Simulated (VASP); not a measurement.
The system is GaAs.

```
CELL_PARAMETERS angstrom
3.58108 0.00000 0.00000
0.00000 3.58108 0.00000
0.00000 0.00000 6.29654
ATOMIC_POSITIONS crystal
Ga 0.50000 0.00000 0.00000
Ga 0.00000 0.50000 0.50000
As 0.00000 0.00000 0.25000
As 0.00000 0.00000 0.75000
```

The cell was built by a generator and needn't be a form met in nature.

| Item | Value |
| --- | --- |
| Program | VASP 6.6.1 |
| Task | relaxation of cell and atoms |
| Functional | PBE |
| Potentials or basis | VASP PAW PBE potentials, release 64 (Ga_d, As) |
| Cutoff | 600 eV |
| k mesh | 6 × 6 × 4 |
| Occupations | gaussian, width 0.1 eV |
| Spin | no spin polarisation |

At the start: pressure 16.1 GPa; volume 20.19 Å³/atom.

Question: How do energy, volume and symmetry change on relaxing?

Answer: Over 5 steps the energy falls by 207.8 meV/atom and the volume is 24.62 Å³/atom (+22.0 %); space group P4_2/mmc (No. 131, to 0.05 Å).

The path:
| step | energy change (eV) | largest force (eV/Å) | pressure (GPa) | volume (Å³) |
| --- | --- | --- | --- | --- |
| 1 | 0.0000 | 0.0000 | 16.05 | 80.75 |
| 2 | -0.7285 | 0.0000 | -3.45 | 106.64 |
| 3 | -0.8308 | 0.0000 | -0.02 | 98.45 |
| 4 | -0.8308 | 0.0000 | -0.17 | 98.83 |
| 5 | -0.8313 | 0.0000 | -0.01 | 98.47 |

Final structure:
```cif
data_structure
_symmetry_space_group_name_H-M 'P 1'
_symmetry_Int_Tables_number 1
_cell_length_a 3.7684
_cell_length_b 3.7684
_cell_length_c 6.9345
_cell_angle_alpha 90.000
_cell_angle_beta 90.000
_cell_angle_gamma 90.000
_cell_volume 98.47
loop_
_atom_site_label
_atom_site_type_symbol
_atom_site_fract_x
_atom_site_fract_y
_atom_site_fract_z
_atom_site_occupancy
Ga1 Ga 0.50000 0.00000 0.00000 1
Ga2 Ga 0.00000 0.50000 0.50000 1
As1 As 0.00000 0.00000 0.25000 1
As2 As 0.00000 0.00000 0.75000 1
```

Caveat: the volume moved by over 15 % at a fixed basis, so the end points are rough.

Run time: the PBE cell relaxation behind this (4 atoms in its input) took 2.4 min of wall time on one MPI rank of AMD EPYC 7R43 (Zen 3). The command was `mpirun -np 1 vasp_std > vasp.out`. The host was shared with other jobs, which can slow a run.
